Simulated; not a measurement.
LiCl as a honeycomb monolayer, relaxed with r2SCAN. The sheet's in-plane cell has a = 3.947 Å, b = 3.947 Å (γ = 120.0°), and its outermost atoms lie 0.00 Å apart along the normal. Around Li lie 3 Cl at 2.28 Å; around Cl lie 3 Li at 2.28 Å.

```xyz
2
Lattice="3.9474 0.0000 0.0000 -1.9737 3.4185 0.0000 0.0000 0.0000 24.6000" Properties=species:S:1:pos:R:3 pbc="T T F"
Li    0.0000    2.2790    8.2000
Cl    1.9737    1.1395    8.2000
```
Two periodic directions, a and b.

The questions ask for values computed with a PAW code on this geometry. Values at 0 K without nuclear motion; spin polarisation is off, and the phase may be a hypothetical one.

Given (12×12×1 mesh): With r2SCAN the valence top lies at K and the conduction bottom at Γ, 6.80 eV higher; the smallest vertical gap, at Γ, is 6.97 eV.

**Question.** Estimate the gap with PBE on 12×12×1.

**Answer.** The PBE gap is indirect, 5.96 eV (K to Γ), below the direct gap of 6.14 eV at Γ. The gap differs by -0.84 eV from r2SCAN's.

**Question.** What does HSE06 give for the gap (6×6×1 mesh)?

**Answer.** The HSE06 gap is indirect, 7.19 eV (K to Γ), below the direct gap of 7.35 eV at Γ. The gap differs by +0.39 eV from r2SCAN's.

**Question.** Order these levels by the gap that they give, smallest first.
A. HSE06
B. LDA
C. r2SCAN
D. PBE0
E. PBE
F. r2SCANh

**Answer.** B (5.89 eV), E (5.96 eV), C (6.80 eV), A (7.19 eV), F (7.44 eV), D (7.90 eV).

**Question.** What do these levels agree on?

**Answer.** r2SCAN covers 68 % of the step from PBE to HSE06. All these functionals give a gap of the same kind, indirect.

The meshes of the hybrids are coarse, so their gaps aren't converged to the digits shown.

Set aside, since their points miss a band edge that the other levels read or their mesh is too coarse: LC-ωPBE.

Timing: 8 timed runs behind this (inputs of 2 atoms) took 3.4 to 31 s of wall time each (median 13 s), on 2 threads of AMD EPYC 7R13 (Zen 3), plus one NVIDIA H100 GPU for 5 of the runs. For example: LDA single point, 3.4 s on 2 threads; r2SCAN single point, 7.7 s on 2 threads; r2SCANh single point, 21 s on one NVIDIA H100 GPU, with 2 threads; HSE06 single point, 31 s on one NVIDIA H100 GPU, with 2 threads. Each time covers all that its run computed. The hosts were shared, so the times are rough. The program was a development build.
